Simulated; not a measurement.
What a trial cell of BiCl₃ relaxes into

Level of theory: DFT PBE, scalar-relativistic, plane waves, PAW.

BiCl₃ was placed on the TiAl3 (D0_22) structure type (I4/mmm, No. 139), with Bi in place of Ti, Cl in place of Al, at a guessed volume.

The final relaxation ran on this input, with the default PAW datasets:

```yaml
crystal:
  lattice:
    - [-2.3144899743, 2.3144899743, 4.0935073644]
    - [2.3144899743, -2.3144899743, 4.0935073644]
    - [2.3144899743, 2.3144899743, -4.0935073644]
  atoms:
    - { symbol: Bi, position: [0.0, 0.0, 0.0] }
    - { symbol: Cl, position: [0.5, 0.5, 0.0] }
    - { symbol: Cl, position: [0.25, 0.75, 0.5] }
    - { symbol: Cl, position: [0.75, 0.25, 0.5] }
basis:
  ecutwfc: 420
kpoints:
  mp_grid: { grid: [8, 8, 8] }
hamiltonian:
  xc: pbe
scf:
  occupations: { method: gaussian, width: 0.02 }
output:
  forces: true
  stress: true
  eigenvalues: true
relax:
  adjacent_minimum: "off"
  f_tol: 0.01
  max_steps: 80
  cell: { stress_tol: 0.05 }
```

Launched as:

```bash
dft run input.yaml --threads 1 --pin off --max-ram 2560MiB --backend cpu --events-out ev --progress --plain --runs-dir out
```

Time: 27 s on 1 thread of Arm Neoverse V1, on a shared host, peak memory 0.41 GiB.

The program printed at the end:

```
SCF converged after 8 iterations
Free energy (F): -15637.003617 eV
Harris-Foulkes:  -15637.003617 eV  (|F-HF|=3.64e-12)
Internal energy: -15637.003617 eV  (E = F + TS)
E sigma→0 (E₀):  -15637.003617 eV
Fermi energy:    7.597931 eV
--- Per-component energies (eV) ---
  E_band       = -122.596748
  E_kinetic    = 781.369262
  E_local      = -1968.242641  (includes V_loc(G=0)·N_el)
  E_nonlocal   = 648.933127
  E_hartree    = 600.791648
  E_xc         = -472.406010
  E_vxc        = -509.767952  (∫ρ·V_xc dr)
  E_paw        = -12640.142119  (= ΣΔE_a)
  E_vpaw       = -276.471685  (= ΣTr[D̂ρ^β])
  E_aug_tail   = -0.000156  (compensation charges beyond the density's cutoff)
  E_ewald      = -2587.306729
  E_smearing   =  0.000000  (= −TS)
  E_closure    = 0.000000  (closes the sum)
  Σ components = -15637.003617   (vs F -15637.003617, Δ=0.00e0)
--- Forces (eV/Å), atoms counted from 1 ---
  atom   1  Bi     0.00000000     0.00000000     0.00000000
  atom   2  Cl     0.00000000     0.00000000     0.00000000
  atom   3  Cl     0.00000000     0.00000000     0.00000000
  atom   4  Cl     0.00000000     0.00000000     0.00000000
  max |Σ_I F_I| component: 1.25e-16 eV/Å
--- Stress (GPa, compression-positive) ---
        0.040140       0.000000       0.000000
        0.000000       0.040140       0.000000
        0.000000       0.000000      -0.046102
  P = ⅓ Tr σ = 0.0114 GPa (0.114 kbar)
--- Relaxed structure (2 steps of the walk, 2 accepted, 1 SCFs on fresh bases) ---
  F+E_penalty+E_count = -15637.00361720 eV   max|allowed force component| = 5.204e-17 eV/Å   (the final SCF, on the basis selected at the relaxed cell)
  cell:  # Å, volume = 87.6834 Å³
    - [-2.316868, 2.316868, 4.083711]
    - [2.316868, -2.316868, 4.083711]
    - [2.316868, 2.316868, -4.083711]
  atoms:
    - { symbol: Bi, position: [0.000000, 0.000000, 0.000000] }
    - { symbol: Cl, position: [0.500000, 0.500000, 0.000000] }
    - { symbol: Cl, position: [0.250000, 0.75, 0.5] }
    - { symbol: Cl, position: [0.75, 0.250000, 0.5] }
```

Total energies depend on the potentials used, so only differences within one code and one set of settings carry meaning.

The result has space group I4/mmm (No. 139). Bi is coordinated by 8 Cl at 3.09 Å and 4 Cl at 3.28 Å; around Cl on Wyckoff site b (1 atom of the primitive cell) lie 8 Cl at 3.09 Å and 4 Bi at 3.28 Å; Cl on Wyckoff site d (2 atoms of the primitive cell) has 4 Bi at 3.09 Å, 4 Cl at 3.09 Å and 4 Cl at 3.28 Å.

Against the elements it lies at -0.530 eV/atom. Energies over the elements count from the elements' standard structures at the same level (Cl₂ as a molecule), with no empirical corrections.

Spin–orbit coupling is left out.

Symmetry constrained the relaxation, so the result can be a saddle point.